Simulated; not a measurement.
# AlGaN2 (ordering on wurtzite) by several functionals

All numbers come from a plane-wave code. No magnetic order. The prototype was imposed, so other structures may be more stable.

Structure: an ordered 8-atom cell of AlGaN2 on the wurtzite lattice (P3m1), at its r2SCAN minimum. The symmetry is P3m1 (No. 156, trigonal); conventional cell a = 3.144 Å, c = 10.177 Å, 10.89 Å³ an atom. Al is surrounded by 4 N at 1.89–1.90 Å; Ga is surrounded by 4 N at 1.93–1.96 Å; Al is surrounded by 4 N at 1.89–1.91 Å; N is surrounded by 4 Al at 1.89–1.91 Å; N is surrounded by 4 Ga at 1.93–1.96 Å; N is surrounded by 1 Al at 1.89 Å and 3 Ga at 1.93 Å; N is surrounded by 3 Al at 1.90 Å and 1 Ga at 1.96 Å.

```
Al Ga N
1.0
     3.14419    0.00000    0.00000
    -1.57209    2.72295    0.00000
     0.00000    0.00000   10.17719
Al Ga N
2 2 4
Direct
  0.33333 0.66667 0.00198
  0.66667 0.33333 0.24555
  0.33333 0.66667 0.49631
  0.66667 0.33333 0.75244
  0.33333 0.66667 0.18814
  0.33333 0.66667 0.68855
  0.66667 0.33333 0.43163
  0.66667 0.33333 0.94540
```

Relaxed lattice by functional, symmetry kept:
```tsv
functional	k mesh	a (Å)	c (Å)	volume (Å³/atom)
PBE	12×12×4	3.173	10.276	11.20
r2SCAN	12×12×2	3.144	10.177	10.89
```

On this one geometry the levels give:
```csv
level,k mesh,gap (eV),kind,edges,least direct gap (eV),rough cost
PBE,12×12×4,2.78,direct,Γ,2.78,10 core-seconds
PBE+SOC,12×12×4,2.78,direct,Γ,2.78,50 core-seconds
r2SCAN,12×12×4,3.27,direct,Γ,3.27,14 core-seconds
HSE06,6×6×2,4.09,direct,Γ,4.09,100 core-seconds
PBE0,6×6×2,4.80,direct,Γ,4.80,100 core-seconds
```
PBE: smearing of 0.02 eV; the others have fixed occupations.
Wave cutoffs: 420 eV, 500 eV (r2SCAN).
Costs come from shared machines and give only the order; PBE's includes the band path. The runs had 4 threads of AMD EPYC 9R45 96-Core Processor (Zen 5), with other jobs on the host.

The HSE06 gap is direct at Γ: 4.09 eV. Spin-orbit coupling changes the PBE gap by -0.005 eV, to 2.78 eV.

r2SCAN covers 37 % of the step from PBE to HSE06, while HSE06 needs about 7 times r2SCAN's rough cost (on a coarser mesh). Spin-orbit coupling moves the least or the direct gap by up to 0.01 eV, so it can be left out where a tenth of an eV counts. All these functionals give a gap of the same kind, direct.

Only the levels marked +SOC include spin-orbit coupling.
